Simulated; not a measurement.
# PbI (P1) in the unnamed code: convergence with wavefunction cutoff

Aim: find how far wavefunction cutoff must go before the results for PbI settle, at PBE. This setting moves, with any that are tied to it; all else stays.

Everything below comes from runs of the unnamed code. Logs are shortened: lines on timing, memory, paths and dates and some standing lists are left out, and cuts for length are marked.

## (1) The cell of the first run

The typed cell holds 2 atoms: a = 4.130 Å, b = 4.130 Å, c = 6.607 Å, α = 90.00°, β = 90.00°, γ = 120.00°.

The cell was built by a generator and needn't be a form met in nature.

The cell isn't the ideal one: atoms moved at random, drawn with an rms of 0.05 Å.

## (2) With wavefunction cutoff 400 eV

Contents of input.yaml:

```yaml
crystal:
  lattice:
    - [4.12958785, 0.0, 0.0]
    - [-2.06479392, 3.57632798, 0.0]
    - [0.0, 0.0, 6.60744418]
  atoms:
    - { symbol: Pb, position: [0.349432, 0.665713, 0.505457] }
    - { symbol: I, position: [0.01009, 0.014558, 0.006306] }
hamiltonian:
  xc: pbe
  pseudopotentials: { kind: paw, source: jth }
kpoints:
  mp_grid: { grid: [6, 6, 3] }
scf:
  occupations: { method: gaussian, width: 0.1 }
output:
  forces: true
  stress: true
  eigenvalues: true
basis:
  ecutwfc: "400 eV"
```

Potentials or basis: JTH PAW.

The run is started by

```sh
$ dft run input.yaml --threads 2 --pin off --max-ram 5632MiB --backend cpu --events-out ev --progress --plain --runs-dir out
```

The program printed:

```text
Warning: basis.ecutwfc = 400 eV is below the records' recommended 1800 eV, and the density's cutoff is lower with it unless basis.ecutrho_ratio is high enough to keep the records' density cutoff: compare with a run at a higher cutoff
Warning: the checks of this Pb dataset prove no rule for summing its radial tables, as where they were carried onto another mesh than they were made on, and Gregory's rule is taken, under which a leading mesh point left out moves its sums only by what lay on the interval it spanned. That does not make them correct, and they differ from Quantum ESPRESSO's on this file; a re-export a fraction of a mesh step off can move them. hamiltonian.pseudopotentials.radial_quadrature: simpson_from_first_knot sums it by `pw.x`'s rule; on a PAW file no value gives `pw.x`'s numbers. What more to know: hamiltonian.pseudopotentials.radial_quadrature, in the input reference
Warning: the checks of this I dataset prove no rule for summing its radial tables, as where they were carried onto another mesh than they were made on, and Gregory's rule is taken, under which a leading mesh point left out moves its sums only by what lay on the interval it spanned. That does not make them correct, and they differ from Quantum ESPRESSO's on this file; a re-export a fraction of a mesh step off can move them. hamiltonian.pseudopotentials.radial_quadrature: simpson_from_first_knot sums it by `pw.x`'s rule; on a PAW file no value gives `pw.x`'s numbers. What more to know: hamiltonian.pseudopotentials.radial_quadrature, in the input reference
Warning: RAYON_NUM_THREADS=2 ignored (pool sized by the plan → 2); use --threads N
Engine: dft, aarch64-unknown-linux-gnu
Pseudopotentials: kind: paw
Pseudopotential: Pb, paw, valence charge 14, recommended cutoff 1800 eV (normal), Pb.paw
Pseudopotential: I, paw, valence charge 7, recommended cutoff 480 eV (normal), I.paw
Functional definition: PBE
  parameter kappa = 0.804
  parameter beta = 0.06672455060314922
  exchange = pbe_x(kappa = kappa, mu = beta*pi^2/3)
  correlation = pbe_c(beta = beta)
Crystal: 2 atoms, lattice volume = 97.584 Å³
Basis set: ecut = 400 eV, 1785 PW (Γ), exchange–correlation on 54×54×90 points (8 copies of the dense FFT grid, shifted against one another)
Bands: 15, of which v1, the nominal top of the filled ones, is band 11 counted from 1 (10 counted from 0)
Symmetry: 1 space group operations
Space group: P1 (ITA 1), of the structure as read, at distance tolerance 4.6e-5 Å
k-points: 56 of 108 (time reversal used)
Non-local potential: Pb, projectors of the file, l = 0: 2, l = 1: 2, l = 2: 2
Non-local potential: I, projectors of the file, l = 0: 2, l = 1: 2
PAW form: soft (Blöchl's): semilocal exchange-correlation on the pseudo side does not see the compensation charge
PAW one-centre angular grid: Pb, 590 points (default); XC on 64 Gauss nodes
PAW one-centre angular grid: I, 110 points (default); XC on 64 Gauss nodes
[... 18 lines left out ...]
SCF converged after 11 iterations
Free energy (F): -16999.054807 eV
Harris-Foulkes:  -16999.054807 eV  (|F-HF|=4.73e-10)
Internal energy: -16999.040629 eV  (E = F + TS)
E sigma→0 (E₀):  -16999.047718 eV
Entropy (-TS):   -0.014178 eV (-7.089 meV/atom)
Fermi energy:    3.415306 eV
--- Per-component energies (eV) ---
  E_band       = -149.825454
  E_kinetic    = 224.153346
  E_local      = -1989.829941  (includes V_loc(G=0)·N_el)
  E_nonlocal   = 946.269519
  E_hartree    = 697.326303
  E_xc         = -180.282803
  E_vxc        = -171.198192  (∫ρ·V_xc dr)
  E_paw        = -15386.755680  (= ΣΔE_a)
  E_vpaw       = -553.871343  (= ΣTr[D̂ρ^β])
  E_aug_tail   = -0.000722  (compensation charges beyond the density's cutoff)
  E_ewald      = -1309.920650
  E_smearing   = -0.014178  (= −TS)
  E_closure    = -0.000000  (closes the sum)
  Σ components = -16999.054807   (vs F -16999.054807, Δ=0.00e0)
--- Forces (eV/Å), atoms counted from 1 ---
  atom   1  Pb     0.02061058    -0.02218836    -0.00911848
  atom   2  I     -0.02061010     0.02218801     0.00911881
  max |Σ_I F_I| component: 4.79e-7 eV/Å
--- Stress (GPa, compression-positive) ---
       -2.981839      -0.059982       0.001001
       -0.059982      -3.093865      -0.000999
        0.001001      -0.000999      -6.914136
  P = ⅓ Tr σ = -4.3299 GPa (-43.299 kbar)
--- Band table (eV; the first three rows and the last of 56) ---
  k-point 0: bands = ["-14.0039", "-13.9482", "-13.9425", "-13.8863", "-13.8861", "-8.3030", "-5.2321", "0.6028", "3.4833", "3.5029", "5.7476", "7.1083", "7.1244", "9.0864", "9.6260"]
  k-point 1: bands = ["-14.0033", "-13.9482", "-13.9425", "-13.8862", "-13.8860", "-8.2699", "-5.3749", "1.3886", "3.5009", "3.5141", "4.1967", "7.0810", "7.0941", "9.7777", "10.2793"]
  k-point 2: bands = ["-13.9972", "-13.9531", "-13.9440", "-13.8870", "-13.8743", "-8.1966", "-5.0528", "0.8382", "2.6955", "3.3145", "5.2171", "5.5850", "6.7545", "9.9422", "10.5458"]
  k-point 55: bands = ["-13.9835", "-13.9630", "-13.9530", "-13.8845", "-13.8387", "-7.8360", "-4.3678", "0.7989", "1.2783", "2.8898", "3.0614", "5.2497", "5.6988", "8.8700", "9.3258"]
```

It took 4.3 s on 2 threads of Arm Neoverse V2, shared host; peak memory 0.35 GiB.

Results:

- Free energy: -16999.0548 eV
- Pressure: -4.3 GPa
- Largest force: 0.032 eV/Å
- Band gap on the k mesh: none (metal or under the smearing width)

## (3) With wavefunction cutoff 500 eV

input.yaml: that of step 2 with these lines changed.

```diff
@@ -20,2 +20,2 @@
 basis:
-  ecutwfc: "400 eV"
+  ecutwfc: "500 eV"
```

Potentials or basis: JTH PAW.

The run is started by

```sh
$ dft run input.yaml --threads 2 --pin off --max-ram 5632MiB --backend cpu --events-out ev --progress --plain --runs-dir out
```

Run time: 6.7 s. Hardware: 2 threads of Arm Neoverse V2, shared host; peak memory 0.4 GiB.

What came out:

| Item | Value |
| --- | --- |
| Free energy | -16999.1656 eV |
| Pressure | -4.3 GPa |
| Largest force | 0.032 eV/Å |
| Band gap on the k mesh | none (metal or under the smearing width) |

## (4) With wavefunction cutoff 600 eV

input.yaml: that of step 3 with these lines changed.

```diff
@@ -20,2 +20,2 @@
 basis:
-  ecutwfc: "500 eV"
+  ecutwfc: "600 eV"
```

The run is started by

```sh
$ dft run input.yaml --threads 2 --pin off --max-ram 5632MiB --backend cpu --events-out ev --progress --plain --runs-dir out
```

Run time: 6.5 s. Hardware: 2 threads of Arm Neoverse V2, shared host; peak memory 0.45 GiB.

Results:

```
Free energy            : -16999.1955 eV
Pressure               : -4.3 GPa
Largest force          : 0.032 eV/Å
Band gap on the k mesh : none (metal or under the smearing width)
```

## (5) With wavefunction cutoff 700 eV

input.yaml: that of step 4 with these lines changed.

```diff
@@ -20,2 +20,2 @@
 basis:
-  ecutwfc: "600 eV"
+  ecutwfc: "700 eV"
```

The run is started by

```sh
$ dft run input.yaml --threads 2 --pin off --max-ram 5632MiB --backend cpu --events-out ev --progress --plain --runs-dir out
```

Run time: 8.1 s. Hardware: 2 threads of Arm Neoverse V2, shared host; peak memory 0.49 GiB.

Results:

```
Free energy            : -16999.2050 eV
Pressure               : -4.3 GPa
Largest force          : 0.032 eV/Å
Band gap on the k mesh : none (metal or under the smearing width)
```

## (6) With wavefunction cutoff 850 eV

input.yaml: that of step 5 with these lines changed.

```diff
@@ -20,2 +20,2 @@
 basis:
-  ecutwfc: "700 eV"
+  ecutwfc: "850 eV"
```

Potentials or basis: JTH PAW.

The run is started by

```sh
$ dft run input.yaml --threads 2 --pin off --max-ram 5632MiB --backend cpu --events-out ev --progress --plain --runs-dir out
```

Run time: 10 s. Hardware: 2 threads of Arm Neoverse V2, shared host; peak memory 0.51 GiB.

The run converged. Its results:

```yaml
Free_energy: -16999.2217 eV
Pressure: -4.3 GPa
Largest_force: 0.032 eV/Å
Band_gap_on_the_k_mesh: none (metal or under the smearing width)
```

## (7) With wavefunction cutoff 1000 eV

input.yaml: that of step 6 with these lines changed.

```diff
@@ -20,2 +20,2 @@
 basis:
-  ecutwfc: "850 eV"
+  ecutwfc: "1000 eV"
```

The run is started by

```sh
$ dft run input.yaml --threads 2 --pin off --max-ram 5632MiB --backend cpu --events-out ev --progress --plain --runs-dir out
```

Run time: 13 s. Hardware: 2 threads of Arm Neoverse V2, shared host; peak memory 0.6 GiB.

Results (log left out):

- Free energy: -16999.2241 eV
- Pressure: -4.3 GPa
- Largest force: 0.032 eV/Å
- Band gap on the k mesh: none (metal or under the smearing width)

## (8) With wavefunction cutoff 1200 eV

input.yaml: that of step 7 with these lines changed.

```diff
@@ -20,2 +20,2 @@
 basis:
-  ecutwfc: "1000 eV"
+  ecutwfc: "1200 eV"
```

The run is started by

```sh
$ dft run input.yaml --threads 2 --pin off --max-ram 5632MiB --backend cpu --events-out ev --progress --plain --runs-dir out
```

Run time: 18 s. Hardware: 2 threads of Arm Neoverse V2, shared host; peak memory 0.71 GiB.

It converged, with:

```
Free energy            : -16999.2283 eV
Pressure               : -4.3 GPa
Largest force          : 0.032 eV/Å
Band gap on the k mesh : none (metal or under the smearing width)
```

## (9) With wavefunction cutoff 1400 eV

input.yaml: that of step 8 with these lines changed.

```diff
@@ -20,2 +20,2 @@
 basis:
-  ecutwfc: "1200 eV"
+  ecutwfc: "1400 eV"
```

Potentials or basis: JTH PAW.

The run is started by

```sh
$ dft run input.yaml --threads 2 --pin off --max-ram 5632MiB --backend cpu --events-out ev --progress --plain --runs-dir out
```

It took 24 s on 2 threads of Arm Neoverse V2, shared host; peak memory 0.84 GiB.

It converged, with:

```yaml
Free_energy: -16999.2296 eV
Pressure: -4.3 GPa
Largest_force: 0.032 eV/Å
Band_gap_on_the_k_mesh: none (metal or under the smearing width)
```

## (10) With wavefunction cutoff 1700 eV

input.yaml: that of step 9 with these lines changed.

```diff
@@ -20,2 +20,2 @@
 basis:
-  ecutwfc: "1400 eV"
+  ecutwfc: "1700 eV"
```

The run is started by

```sh
$ dft run input.yaml --threads 2 --pin off --max-ram 5632MiB --backend cpu --events-out ev --progress --plain --runs-dir out
```

Wall time 34 s (2 threads of Arm Neoverse V2, shared host); peak memory 1.1 GiB.

Results (log left out):

```yaml
Free_energy: -16999.2305 eV
Pressure: -4.3 GPa
Largest_force: 0.032 eV/Å
Band_gap_on_the_k_mesh: none (metal or under the smearing width)
```

## (11) Summary

| wavefunction cutoff | energy less the tightest run, at zero smearing (meV/atom) | SCF cycles | CPU time (s) | peak memory (GiB) |
| --- | --- | --- | --- | --- |
| 400 eV | 87.85 | 11 | 8.5 | 0.35 |
| 500 eV | 32.43 | 10 | 13 | 0.4 |
| 600 eV | 17.51 | 10 | 13 | 0.45 |
| 700 eV | 12.73 | 10 | 16 | 0.49 |
| 850 eV | 4.43 | 10 | 20 | 0.51 |
| 1000 eV | 3.18 | 10 | 26 | 0.6 |
| 1200 eV | 1.10 | 10 | 37 | 0.71 |
| 1400 eV | 0.43 | 10 | 47 | 0.84 |
| 1700 eV | 0.00 | 10 | 67 | 1.1 |

Against the tightest run, the energy stays within 1 meV/atom from 1400 eV on. The tightest run that finished is the yardstick and may itself not be fully converged.

Caveats: an odd number of electrons without spin polarisation forces a metal; a magnetic or distorted state may lie lower; the cutoff lies under the one recommended for these potentials.
